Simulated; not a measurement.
A trial cell of NbC₂, before relaxation:

Space group C2/c (No. 15). a = 6.380 Å, b = 4.020 Å, c = 6.420 Å, α = 90.00°, β = 103.10°, γ = 90.00°
| atom | site | symmetry | x | y | z |
| --- | --- | --- | --- | --- | --- |
| Nb | 4e | 2 | 0.5000 | 0.3000 | 0.2500 |
| C | 8f | 1 | 0.7100 | 0.1300 | 0.9200 |

Theory: DFT PBE, scalar-relativistic, plane waves, PAW. Cutoff 420 eV, Gaussian smearing, Γ-centred meshes. Cell and atoms relax first on a coarse mesh, the cell is then made exact in the group found at 0.06 to 0.08 Å, and last on a converged mesh; the steps can't lower the symmetry of their start. No spin polarisation.

A guess keeps its type if space group and coordination stay and the shape of the cell changes little (axis ratios within about 15 %, angles within 6°); the volume may change.

Q: Will the relaxed cell still be of the starting type?

A: It doesn't keep its type. The symmetry stays C2/c (No. 15). The volume per atom grows by 4.6 %, from 13.4 to 14.0 Å³. The shortest distance goes from 1.42 Å (C–C) to 1.38 Å (C–C). Counting neighbours within 15 % of an atom's shortest distance, the start has C 1, Nb 4 and the end C 1, Nb 6. In detail, at the end Nb has 6 C at 2.08–2.24 Å; C is surrounded by 1 C at 1.38 Å and 3 Nb at 2.08–2.24 Å.

```
Nb C
1.0
     2.65353   -2.66111    0.00000
     2.65353    2.66111    0.00000
    -0.68866    0.00000    5.94138
Nb C
2 4
Direct
  0.57741 0.42259 0.25000
  0.42259 0.57741 0.75000
  0.47255 0.11177 0.91480
  0.52745 0.88823 0.08520
  0.88823 0.52745 0.58520
  0.11177 0.47255 0.41480
```

The last run used an 8×8×6 mesh (in the run's order of axes) for its 6-atom cell and Gaussian smearing of 0.10 eV. A later test with randomly moved atoms came back to the same energy, though modes that don't fit the test's cell weren't probed.

Wall time of the runs with 6 atoms in the input, where recorded: PBE single point, 8.6 s; PBE cell relaxation (3 runs), 20 s to 4.9 min each. They ran on one thread of Intel Xeon 6975P-C (Granite Rapids). Launch command: `dft run input.yaml --threads 1 --pin off --max-ram 2560MiB --backend cpu --events-out ev --progress --plain --runs-dir out`. The times give a sense of scale, and aren't a controlled comparison. The hosts were shared with other jobs. The program was a development build.
